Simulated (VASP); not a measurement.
CuCl: work function with PBE

Sheet: CuCl, a sheet with vacuum.

```
Cu Cl
1.0
     3.41476    0.00000    0.00000
     0.00000    3.41476    0.00000
     0.00000    0.00000   23.80000
Cu Cl
1 1
Direct
  0.50000 0.50000 0.29412
  0.00000 0.00000 0.29412
```

The cell was built by a generator and needn't be a form met in nature.

- Program: VASP 6.6.1
- Task: work function
- Functional: PBE
- Potentials or basis: VASP PAW PBE potentials, release 64 (Cu, Cl)
- Cutoff: 520 eV
- k mesh: 8 × 8 × 1
- Occupations: gaussian, width 0.05 eV
- Spin: no spin polarisation
- Dipole correction: yes
- Further INCAR settings: ALGO = Normal; EDIFF = 1e-06

The band gap on the k mesh is 0.33 eV, indirect (least direct gap 1.94 eV) and the ionisation potential of the upper face is 3.86 eV.

Levels at points of the mesh, in eV from the valence-band top:
```csv
k point,band 5,band 6,band 7,band 8,band 9,band 10,band 11,band 12,band 13
"(0.00, 0.00, 0.00)",-2.62,-2.17,-2.07,-1.95,-1.95,0.33,3.18,3.60,4.03
"(0.50, 0.00, 0.00)",-1.95,-1.90,-1.67,-1.47,0.00,2.93,4.36,4.90,6.37
"(0.50, 0.50, 0.00)",-2.20,-2.20,-2.00,-1.66,-1.55,0.39,6.08,7.07,7.07
```

Run time: 88 s on 1 thread of Intel(R) Xeon(R) Platinum 8259CL CPU @ 2.50GHz (Skylake/Cascade Lake) (shared host), peak memory 0.39 GiB.
